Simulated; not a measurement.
**LaIr2: a single-point run**

The task is a single-point run on LaIr2. The structure is shown as the input types it.

Computed with an electronic-structure code (DFT PBE, scalar-relativistic, plane waves, PAW; settings changed (as first typed), unless a step's input says otherwise).

1 further run of the same task is left out (set aside as unsound or not needed).

**1. The system as given**

Symmetry: Fd-3m, No. 227, cubic system. The conventional cell has a = 7.738 Å, b = 7.738 Å, c = 7.738 Å, α = 90.00°, β = 90.00°, γ = 90.00°. Around La (site symmetry -43m) lie 12 Ir at 3.21 Å and 4 La at 3.35 Å. Ir (site symmetry -3m) is surrounded by 6 Ir at 2.74 Å.

As a file:

```
CELL_PARAMETERS angstrom
0.00000 -3.86920 3.86920
0.00000 3.86920 3.86920
-7.73841 0.00000 0.00000
ATOMIC_POSITIONS crystal
La 0.00000 0.50000 0.25000
La 0.50000 0.00000 0.75000
La 0.00000 0.00000 0.50000
La 0.50000 0.50000 0.00000
Ir 0.00000 0.25000 0.87500
Ir 0.50000 0.75000 0.37500
Ir 0.00000 0.75000 0.87500
Ir 0.50000 0.25000 0.37500
Ir 0.25000 0.50000 0.62500
Ir 0.75000 0.00000 0.12500
Ir 0.75000 0.50000 0.62500
Ir 0.25000 0.00000 0.12500
```

**2. The run**

The input, input.yaml:

```yaml
crystal:
  lattice:
    - [0.0, -3.8692030331, 3.8692030331]
    - [0.0, 3.8692030331, 3.8692030331]
    - [-7.7384060661, 0.0, 0.0]
  atoms:
    - { symbol: La, position: [0.0, 0.5, 0.25] }
    - { symbol: La, position: [0.5, 0.0, 0.75] }
    - { symbol: La, position: [0.0, 1.0, 0.5] }
    - { symbol: La, position: [0.5, 0.5, 0.0] }
    - { symbol: Ir, position: [0.0, 0.25, 0.875] }
    - { symbol: Ir, position: [0.5, 0.75, 0.375] }
    - { symbol: Ir, position: [0.0, 0.75, 0.875] }
    - { symbol: Ir, position: [0.5, 0.25, 0.375] }
    - { symbol: Ir, position: [0.25, 0.5, 0.625] }
    - { symbol: Ir, position: [0.75, 0.0, 0.125] }
    - { symbol: Ir, position: [0.75, 0.5, 0.625] }
    - { symbol: Ir, position: [0.25, 0.0, 0.125] }
basis:
  ecutwfc: 420
kpoints:
  mp_grid: { grid: [4, 4, 4] }
hamiltonian:
  xc: pbe
scf:
  occupations: { method: gaussian, width: 0.05 }
  max_iter: 80
output:
  forces: true
  eigenvalues: true
  stress: true
magnetization:
  spin_polarized: true
  initial_magnetization: 7
```

On the command line:

```sh
$ dft run input.yaml --threads 8 --pin off --max-ram 14336MiB --backend cpu --events-out ev --progress --plain --runs-dir out
```

Log:

```text
Warning: RAYON_NUM_THREADS=8 ignored (pool sized by the plan → 8); use --threads N
Engine: dft, aarch64-unknown-linux-gnu
Pseudopotentials: kind: paw
Pseudopotential: La, paw, valence charge 11, recommended cutoff 420 eV (normal), La.paw
Pseudopotential: Ir, paw, valence charge 17, recommended cutoff 420 eV (normal), Ir.paw
Functional definition: PBE
  parameter kappa = 0.804
  parameter beta = 0.06672455060314922
  exchange = pbe_x(kappa = kappa, mu = beta*pi^2/3)
  correlation = pbe_c(beta = beta)
Crystal: 12 atoms, lattice volume = 231.699 Å³
Basis set: ecut = 420 eV, 4501 PW (Γ), exchange–correlation on 80×80×108 points (8 copies of the dense FFT grid, shifted against one another)
Bands: 113, of which v1, the nominal top of the filled ones, is band 90 counted from 1 (89 counted from 0)
Symmetry: 32 space group operations
Space group: Fd-3m (ITA 227), of the structure as read, at distance tolerance 6.1e-5 Å
Magnetic group: BNS 227.128 (UNI 1630), of the structure as read, at distance tolerance 6.1e-5 Å
k-points: 18 of 64
Non-local potential: La, projectors of the file, l = 0: 3, l = 1: 2, l = 2: 2, l = 3: 3
Non-local potential: Ir, projectors of the file, l = 0: 3, l = 1: 2, l = 2: 2, l = 3: 1
PAW form: soft (Blöchl's): semilocal exchange-correlation on the pseudo side does not see the compensation charge
PAW one-centre angular grid: La, 590 points (default); XC on 64 Gauss nodes
PAW one-centre angular grid: Ir, 590 points (default); XC on 64 Gauss nodes
Initial density: superposition of atomic densities (chi_scale 0.1, normalization cell, long waves kept (reshape's long-wave potential 0.00 eV rms))
Starting moments: Σ|m| = 7 μB on 12 of 12 sites
Initial wavefunctions: pseudopotential atomic-orbital guess
Functional: x = pbe(κ = 0.804, μ = 0.2195149727645171), c = pbe(β = 0.06672455060314922)
SCF iter   1: F=—  HF=-120497.708899 eV  |F-HF|=—  |Δ(HF+E_count)|=         —  Δρ=5.81e-2 (↑5.81e-2 ↓5.73e-2)  dr2=7.04e1  dr2_m=4.47e-2  M=7.000 μB ∫|m|=7.000 μB  β_m=0.30  ethr=3.10e-3  ⟨swp⟩=6.5  Hψ=14385  notcnv=0
Mixer restart at iter 1: flushing history
preconditioner: auto → Kerker (q_TF=auto, 2.616 Å⁻¹)  [metal: Δε(μ)=0.035 eV  Ē_g=7.457 eV  σ=0.050 eV  W_gap=0.38  n_scr=66 (ndim 8)  ℏωp=25.4 eV  f_vac=0.000  D(μ)=11.16/eV (n_scr^D=106)]
spin=Collinear: Kerker preconditioning applied to the charge; magnetization (m = ρ↑ − ρ↓) channel mixes plain (no charge-response kernel on spin).
SCF iter   2: F=—  HF=-120491.868291 eV  |F-HF|=—  |Δ(HF+E_count)|=         —  Δρ=3.93e-2 (↑3.93e-2 ↓2.14e-2)  dr2=1.36e1  dr2_m=6.05e-1  M=1.585 μB ∫|m|=1.586 μB  β_m=0.30  ethr=3.10e-3  ⟨swp⟩=4.4  Hψ=8085  notcnv=0  defer=548
Mixer restart at iter 2: flushing history
SCF iter   3: F=—  HF=-120489.601681 eV  |F-HF|=—  |Δ(HF+E_count)|=    2.27e0  Δρ=2.51e-2 (↑2.51e-2 ↓1.33e-2)  dr2=3.93e0  dr2_m=3.79e-1  M=1.147 μB ∫|m|=1.148 μB  β_m=0.49  ethr=3.10e-3  ⟨swp⟩=3.6  Hψ=5879  notcnv=0  defer=544
SCF iter   4: F=—  HF=-120490.101155 eV  |F-HF|=—  |Δ(HF+E_count)|=   4.99e-1  Δρ=1.03e-2 (↑6.45e-3 ↓1.03e-2)  dr2=3.29e-1  dr2_m=8.08e-2  M=0.216 μB ∫|m|=0.228 μB  β_m=0.75  ethr=2.18e-3  ⟨swp⟩=3.9  Hψ=6458  notcnv=0  defer=563
SCF iter   5: F=—  HF=-120491.282558 eV  |F-HF|=—  |Δ(HF+E_count)|=    1.18e0  Δρ=1.71e-3 (↑1.42e-3 ↓1.71e-3)  dr2=4.71e-2  dr2_m=7.31e-4  M=0.020 μB ∫|m|=0.027 μB  β_m=0.83  ethr=1.83e-4  ⟨swp⟩=3.9  Hψ=8103  notcnv=0  defer=592
SCF iter   6: F=—  HF=-120491.292943 eV  |F-HF|=—  |Δ(HF+E_count)|=   1.04e-2  Δρ=6.40e-4 (↑5.31e-4 ↓6.40e-4)  dr2=7.27e-3  dr2_m=9.23e-5  M=0.008 μB ∫|m|=0.011 μB  β_m=0.92  ethr=2.61e-5  ⟨swp⟩=2.1  Hψ=7157  notcnv=0  defer=613
SCF iter   7: F=—  HF=-120491.291989 eV  |F-HF|=—  |Δ(HF+E_count)|=   9.55e-4  Δρ=1.83e-4 (↑1.83e-4 ↓1.49e-4)  dr2=1.45e-4  dr2_m=1.73e-5  M=0.004 μB ∫|m|=0.005 μB  β_m=0.96  ethr=4.04e-6  ⟨swp⟩=2.0  Hψ=6123  notcnv=0  defer=613
SCF iter   8: F=—  HF=-120491.292053 eV  |F-HF|=—  |Δ(HF+E_count)|=   6.40e-5  Δρ=4.62e-5 (↑4.21e-5 ↓4.62e-5)  dr2=2.65e-5  dr2_m=9.92e-8  M=-0.000 μB ∫|m|=0.001 μB  β_m=0.98  ethr=8.08e-8  ⟨swp⟩=2.0  Hψ=7092  notcnv=0  defer=613
SCF iter   9: F=—  HF=-120491.292050 eV  |F-HF|=—  |Δ(HF+E_count)|=   2.48e-6  Δρ=7.10e-6 (↑6.50e-6 ↓7.10e-6)  dr2=1.93e-7  dr2_m=4.32e-8  M=-0.000 μB ∫|m|=0.000 μB  β_m=0.99  ethr=1.47e-8  ⟨swp⟩=2.0  Hψ=6304  notcnv=0  defer=613
SCF iter  10: F=—  HF=-120491.292050 eV  |F-HF|=—  |Δ(HF+E_count)|=   1.23e-7  Δρ=2.12e-6 (↑1.92e-6 ↓2.12e-6)  dr2=6.69e-8  dr2_m=2.47e-10  M=0.000 μB ∫|m|=0.000 μB  β_m=0.99  ethr=1.07e-10  ⟨swp⟩=2.2  Hψ=7058  notcnv=0  defer=613
SCF iter  11: F=—  HF=-120491.292050 eV  |F-HF|=—  |Δ(HF+E_count)|=   1.47e-8  Δρ=3.79e-7 (↑2.52e-7 ↓3.79e-7)  dr2=1.25e-9  dr2_m=5.17e-11  M=0.000 μB ∫|m|=0.000 μB  β_m=1.00  ethr=3.72e-11  ⟨swp⟩=2.0  Hψ=6587  notcnv=0  defer=613
SCF iter  12: F=-120491.292050 eV  HF=-120491.292050 eV  |F-HF|=2.91e-11  |Δ(HF+E_count)|=  2.33e-10  Δρ=5.75e-8 (↑5.61e-8 ↓5.75e-8)  dr2=3.11e-11  dr2_m=7.30e-14  M=0.000 μB ∫|m|=0.000 μB  ethr=1.00e-12  ⟨swp⟩=14.7  Hψ=21922  notcnv=0
SCF 1 converged in 12 iterations: F = -120491.292050 eV  dr2 = 3.11e-11
WARN: the starting moments were not kept: the SCF closed with an absolute magnetisation of 7.6e-7 μB, where they sum to 7 μB in size (12 sites). That is at most 0.1 of that sum. Measured as dr2_m measures the in/out step, that magnetisation stands 9.1e-15 eV from none, at or under the dr2_threshold of 1.0e-7 eV: it is no larger than a step whose dr2_m would equal this threshold. The system may hold no moment; this SCF shows only that its start led to no more than that. To try another start: raise the starting moments (crystal.atoms[].spin, magnetization.per_species, magnetization.initial_magnetization, or on a non-collinear deck that types none of these the spinor_matrix: blocks that start its atoms; where the total moment is fixed, keep their sum and leave initial_magnetization as it is; typed ones take the place of any that the run laid by itself, positive ones on a crystal's lanthanoids without a Hubbard term where scf.initial_density.shell_occupations: [] is typed) or, if the notice of its spin-set hold's release reads "site moments contracting" or "site moments show no strong build", lengthen the hold (scf.mixing.spin_hold: { on: { confirm: 4 } }). Each may lead to a state that holds a moment. A second SCF, from the converged charge density, with the starting moments and any scf.initial_density.shell_occupations laid on it anew, would have followed, and was not run: the deck does not ask for one (magnetization.retry_lost_moments is false, the default). To let it run, set magnetization.retry_lost_moments: true and run the deck again, where that key's refused combinations let it; where memory then withholds it, that run's warning says so.
SCF converged after 12 iterations
Magnetization: 0.0000 μB (90.0000 up, 90.0000 down)
Absolute magnetization: 0.0000 μB (∫|ρ↑−ρ↓|, with the PAW one-centre terms)
Spin contamination: 0.0000 ħ² per cell (⟨S²⟩ above its minimum at these occupations)
Per-site moments (μB) at R_I (Å): [(2.8927386957451877e-8, 1.3233716407685896), (2.8927386961288817e-8, 1.3233716407685896), (2.8927387005369192e-8, 1.32337164076859), (2.8927386969260578e-8, 1.32337164076859), (-2.7046920290206675e-8, 1.128575127270892), (-2.7046920185641592e-8, 1.128575127270892), (-2.7046920289050375e-8, 1.128575127270892), (-2.7046920254863894e-8, 1.128575127270892), (-2.704691984365759e-8, 1.128575127270892), (-2.7046919892322444e-8, 1.128575127270892), (-2.704691982452596e-8, 1.128575127270892), (-2.7046919842069484e-8, 1.128575127270892)]
Free energy (F): -120491.292050 eV
Harris-Foulkes:  -120491.292050 eV  (|F-HF|=2.91e-11)
Internal energy: -120491.280590 eV  (E = F + TS)
E sigma→0 (E₀):  -120491.286320 eV
Entropy (-TS):   -0.011460 eV (-0.955 meV/atom)
Fermi energy:    19.222603 eV
--- Per-component energies (eV) ---
  E_band       = -1203.727033
  E_kinetic    = 5760.431141
  E_local      = -13920.900503  (includes V_loc(G=0)·N_el)
  E_nonlocal   = 974.902836
  E_hartree    = 5546.583875
  E_xc         = -2704.622923
  E_vxc        = -2995.617760  (∫ρ·V_xc dr)
  E_paw        = -95457.711133  (= ΣΔE_a)
  E_vpaw       = -2115.711049  (= ΣTr[D̂ρ^β])
  E_aug_tail   = 0.000448  (compensation charges beyond the density's cutoff)
  E_ewald      = -20689.964331
  E_smearing   = -0.011460  (= −TS)
  E_closure    = 0.000000  (closes the sum)
  Σ components = -120491.292050   (vs F -120491.292050, Δ=0.00e0)
--- Forces (eV/Å), atoms counted from 1 ---
  atom   1  La    -0.00000000     0.00000000    -0.00000000
  atom   2  La     0.00000000     0.00000000    -0.00000000
  atom   3  La    -0.00000000    -0.00000000     0.00000000
  atom   4  La    -0.00000000    -0.00000000     0.00000000
  atom   5  Ir    -0.00000000     0.00000000    -0.00000000
  atom   6  Ir    -0.00000000     0.00000000    -0.00000000
  atom   7  Ir     0.00000000     0.00000000    -0.00000000
  atom   8  Ir     0.00000000     0.00000000    -0.00000000
  atom   9  Ir    -0.00000000     0.00000000     0.00000000
  atom  10  Ir    -0.00000000     0.00000000     0.00000000
  atom  11  Ir     0.00000000     0.00000000     0.00000000
  atom  12  Ir     0.00000000     0.00000000     0.00000000
  max |Σ_I F_I| component: 3.47e-18 eV/Å
--- Stress (GPa, compression-positive) ---
        0.235881      -0.000000       0.000000
       -0.000000      -0.019645      -0.000000
        0.000000       0.000000      -0.019645
  P = ⅓ Tr σ = 0.0655 GPa (0.655 kbar)
--- Band table (eV; the first three rows and the last of 36) ---
  k-point 0 ↑: bands = ["-72.4354", "-72.4155", "-72.4155", "-72.3956", "-72.3956", "-72.3955", "-72.3955", "-72.3955", "-29.8630", "-29.6182", "-29.6182", "-29.4680", "-29.4680", "-29.4639", "-29.3598", "-29.3598", "-29.2967", "-29.2915", "-29.2642", "-29.2642", "-29.2307", "-29.2307", "-29.1918", "-29.1918", "-29.1357", "-29.1356", "-29.1356", "-29.0980", "-29.0980", "-29.0855", "-29.0815", "-29.0815", "-12.9421", "-12.7128", "-12.7128", "-12.4830", "2.6441", "2.6441", "2.8383", "2.8383", "2.8423", "3.2830", "3.2830", "3.7858", "3.7858", "3.7901", "4.0274", "4.0274", "11.1480", "13.4858", "13.4858", "13.8483", "13.8483", "13.8540", "14.0416", "15.2916", "15.2980", "15.3152", "15.3152", "15.6375", "15.6375", "16.1243", "16.1243", "16.2532", "16.2532", "16.2566", "16.3786", "16.3786", "16.3960", "16.3960", "16.5038", "16.5038", "16.8931", "16.8931", "17.4046", "17.4046", "18.2599", "18.2618", "18.2618", "18.2734", "18.2795", "18.5905", "18.5905", "18.5909", "18.6577", "18.6580", "18.6601", "18.6601", "18.7726", "18.7726", "19.9587", "19.9587", "19.9617", "20.1287", "20.2572", "20.2572", "21.2854", "21.2895", "21.2895", "21.3085", "21.3085", "21.6532", "21.6541", "21.6541", "21.6638", "21.6638", "21.6642", "21.7856", "21.7856", "21.7868", "21.8430", "21.8430", "22.0019"]
  k-point 1 ↑: bands = ["-72.4339", "-72.4231", "-72.4079", "-72.3971", "-72.3956", "-72.3956", "-72.3955", "-72.3955", "-29.8433", "-29.7069", "-29.5427", "-29.4706", "-29.4568", "-29.4568", "-29.3844", "-29.3844", "-29.2909", "-29.2887", "-29.2808", "-29.2328", "-29.2321", "-29.2067", "-29.2067", "-29.1512", "-29.1509", "-29.1430", "-29.1430", "-29.0969", "-29.0969", "-29.0936", "-29.0859", "-29.0859", "-12.9239", "-12.7987", "-12.6269", "-12.5014", "2.6714", "2.6714", "2.8087", "2.8087", "2.8936", "3.1593", "3.4107", "3.7218", "3.8202", "3.8202", "3.9909", "3.9909", "11.3801", "12.8115", "13.6793", "13.8321", "14.0305", "14.0305", "14.2413", "15.1911", "15.1911", "15.2385", "15.3357", "15.3887", "15.4458", "15.6546", "15.8994", "16.0615", "16.2583", "16.2583", "16.3883", "16.5425", "16.5425", "16.7433", "16.8690", "16.8690", "16.9326", "17.1667", "17.7892", "17.8496", "17.8674", "17.8674", "18.2589", "18.2589", "18.3536", "18.3536", "18.4843", "18.5956", "18.6276", "18.8070", "18.8070", "18.9999", "19.0370", "19.0845", "19.5284", "19.6328", "19.6432", "19.6432", "19.7277", "20.4844", "21.1658", "21.1658", "21.2132", "21.3043", "21.3044", "21.4365", "21.6758", "21.6758", "21.6781", "21.7231", "21.7435", "21.7774", "21.7777", "21.8508", "21.9911", "21.9911", "22.0383"]
  k-point 2 ↑: bands = ["-72.4296", "-72.4296", "-72.4014", "-72.4014", "-72.3955", "-72.3955", "-72.3955", "-72.3955", "-29.7877", "-29.7877", "-29.4942", "-29.4942", "-29.4258", "-29.4258", "-29.4258", "-29.4258", "-29.2881", "-29.2881", "-29.2661", "-29.2661", "-29.1894", "-29.1894", "-29.1680", "-29.1680", "-29.1680", "-29.1680", "-29.1167", "-29.1167", "-29.0930", "-29.0930", "-29.0930", "-29.0930", "-12.8730", "-12.8730", "-12.5526", "-12.5526", "2.7389", "2.7389", "2.7389", "2.7389", "3.0191", "3.0191", "3.5672", "3.5672", "3.9045", "3.9045", "3.9045", "3.9045", "11.9969", "11.9969", "13.7538", "13.7538", "14.5288", "14.5288", "14.5288", "14.5288", "14.7704", "14.7704", "15.4104", "15.4104", "15.5078", "15.5078", "15.6629", "15.6629", "16.3158", "16.3158", "16.3158", "16.3158", "17.2255", "17.2255", "17.3661", "17.3661", "17.6584", "17.6584", "17.6584", "17.6584", "17.7357", "17.7357", "18.1412", "18.1412", "18.1979", "18.1979", "18.1979", "18.1979", "18.5761", "18.5761", "19.2109", "19.2109", "19.2109", "19.2109", "19.2652", "19.2652", "19.4049", "19.4049", "20.1061", "20.1061", "21.0866", "21.0866", "21.0866", "21.0866", "21.1945", "21.1945", "21.7271", "21.7271", "21.7529", "21.7529", "21.8010", "21.8010", "21.9417", "21.9417", "21.9417", "21.9417", "22.1404"]
  k-point 17 ↓: bands = ["-72.4155", "-72.4155", "-72.4155", "-72.4155", "-72.3955", "-72.3955", "-72.3955", "-72.3955", "-29.6163", "-29.6163", "-29.6163", "-29.6163", "-29.3753", "-29.3753", "-29.3753", "-29.3753", "-29.2668", "-29.2668", "-29.2668", "-29.2668", "-29.2211", "-29.2211", "-29.2211", "-29.2211", "-29.1523", "-29.1523", "-29.1523", "-29.1523", "-29.1309", "-29.1309", "-29.1309", "-29.1309", "-12.7128", "-12.7128", "-12.7128", "-12.7128", "2.6075", "2.6075", "2.6075", "2.6075", "3.3175", "3.3175", "3.3175", "3.3175", "4.0389", "4.0389", "4.0389", "4.0389", "13.6407", "13.6407", "13.6407", "13.6407", "15.1453", "15.1453", "15.1453", "15.1453", "15.4622", "15.4622", "15.4622", "15.4622", "15.5454", "15.5454", "15.5454", "15.5454", "16.3500", "16.3500", "16.3500", "16.3500", "16.3683", "16.3683", "16.3683", "16.3683", "16.8758", "16.8758", "16.8758", "16.8758", "16.9840", "16.9840", "16.9840", "16.9840", "18.0734", "18.0734", "18.0734", "18.0734", "18.2021", "18.2021", "18.2021", "18.2021", "19.2085", "19.2085", "19.2085", "19.2085", "20.4801", "20.4801", "20.4801", "20.4801", "21.4246", "21.4246", "21.4246", "21.4246", "21.4518", "21.4518", "21.4518", "21.4518", "21.9058", "21.9058", "21.9058", "21.9058", "21.9513", "21.9513", "21.9513", "21.9513", "22.2153"]
```

It took 16 s on 8 threads of Arm Neoverse V1, shared host; peak memory 1.8 GiB.

**3. Can this be trusted?**

This run ends as converged, with warnings (seeded moment not kept). Its log warns: «the starting moments were not kept: the SCF closed with an absolute magnetisation of 7.6e-7 μB, where they sum to 7 μB in size (12 sites) ...»

In the input, magnetization.spin_polarized is true; magnetization.initial_magnetization is 7. The risk: unrealistic starting moment. The run ends with a total moment of 0.00 μB. The run converged, but that does not make its result sound.

The test: delete magnetization.spin_polarized and magnetization.initial_magnetization (the default then holds).

**4. Second run, to compare**

Besides the cure, the input differs in scf.max_iter.

input.yaml: that of step 2 with these lines changed.

```diff
@@ -26,9 +26,5 @@
   occupations: { method: gaussian, width: 0.05 }
-  max_iter: 80
 output:
   forces: true
+  stress: true
   eigenvalues: true
-  stress: true
-magnetization:
-  spin_polarized: true
-  initial_magnetization: 7
```

On the command line:

```sh
$ dft run input.yaml --threads 8 --pin off --max-ram 14336MiB --backend cpu --events-out ev --progress --plain --runs-dir out
```

The main lines of its log:

```text
[...]
Basis set: ecut = 420 eV, 4501 PW (Γ), exchange–correlation on 80×80×108 points (8 copies of the dense FFT grid, shifted against one another)
[...]
k-points: 18 of 64
[...]
SCF iter   1: F=—  HF=-120491.293459 eV  |F-HF|=—  |Δ(HF+E_count)|=         —  Δρ=3.70e-3  dr2=3.48e-2  ethr=1.77e-3  ⟨swp⟩=6.4  Hψ=8003  notcnv=0  defer=21
preconditioner: auto → Kerker (q_TF=auto, 2.616 Å⁻¹)  [metal: Δε(μ)=0.051 eV  Ē_g=7.501 eV  σ=0.050 eV  W_gap=0.48  n_scr=66 (ndim 8)  ℏωp=25.4 eV  f_vac=0.000  D(μ)=9.13/eV (n_scr^D=66)]
SCF iter   2: F=—  HF=-120491.292406 eV  |F-HF|=—  |Δ(HF+E_count)|=   1.05e-3  Δρ=1.81e-3  dr2=6.95e-3  ethr=1.94e-5  ⟨swp⟩=2.9  Hψ=4159  notcnv=0  defer=179
[...]
SCF iter   5: F=—  HF=-120491.292051 eV  |F-HF|=—  |Δ(HF+E_count)|=   8.31e-5  Δρ=3.48e-5  dr2=2.56e-6  ethr=3.19e-8  ⟨swp⟩=2.0  Hψ=2942  notcnv=0  defer=107
SCF iter   6: F=-120491.292050 eV  HF=-120491.292050 eV  |F-HF|=1.47e-8  |Δ(HF+E_count)|=   1.45e-7  Δρ=6.37e-6  dr2=7.26e-8  ethr=5.56e-11  ⟨swp⟩=11.8  Hψ=10606  notcnv=0
[...]
SCF converged after 6 iterations
Free energy (F): -120491.292050 eV
[...]
E sigma→0 (E₀):  -120491.286320 eV
[...]
Fermi energy:    19.222607 eV
[...]
  P = ⅓ Tr σ = 0.0656 GPa (0.656 kbar)
[...]
```

It took 4.2 s on 8 threads of Arm Neoverse V1, shared host; peak memory 1.4 GiB.

```
       run     ending  energy change  pressure (GPa)  gap (eV)  force (eV/Å)  cycles   time
 first try  converged   0.0 meV/atom             0.1      0.00          0.00      12   16 s
second try  converged              0             0.1      0.00          0.00       6  4.2 s
```

**5. Outcome**

```
                           quantity                                         value
                          first try                      converged, 12 SCF cycles
                 setting under test  spin_polarized true, initial_magnetization 7
                         second try                       converged, 6 SCF cycles
energy (zero set by the potentials)                               -120491.2921 eV
                           pressure                                      0.07 GPa
                    gap on the mesh                     none (metal on this mesh)
                      largest force                                    0.000 eV/Å
```

**Reading.** Both runs end at the same energy: the doubtful setting did not spoil the result here, but it cost 12 cycles against 6.
